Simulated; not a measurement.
# GeS: changes ranked by their effect on the pressure

```yaml
crystal:
  lattice:
    - [0.00000, 2.71803, 2.71803]
    - [2.71803, 0.00000, 2.71803]
    - [2.71803, 2.71803, 0.00000]
  atoms:
    - { symbol: Ge, position: [0.00000, 0.00000, 0.00000] }
    - { symbol: S, position: [0.50000, 0.50000, 0.50000] }
```

Atom numbers follow the list: Ge1, S2.

The cell was built from the rocksalt type and relaxed in the same program, and has space group Fm-3m; it needn't be a known or the stable phase.

Method: DFT, PBE, all-electron LAPW, scalar-relativistic.

The runs use a Γ-centred 14×14×14 k mesh, Fermi–Dirac smearing of 0.05 eV, basis error target 1 meV/atom, no spin polarisation.

In this reference run the pressure is 0.0 GPa (positive in compression). Each change below is made alone, on the same k mesh, with fractional coordinates held unless an atom is moved; x, y and z are the Cartesian axes.

Task: Order the changes by the shift of the pressure, most negative first.
A. volume scaled by 0.975
B. functional pbesol
C. functional lda
D. functional r2scan
E. no relativity

Result: C (-5.1 GPa), B (-3.5 GPa), D (-1.5 GPa), E (0.0 GPa), A (+1.7 GPa).

Run times: 6 timed runs behind this (inputs of 2 atoms) needed 14 to 20 s of wall time each (median 17 s), on one thread (processor not recorded). The program was a development build.
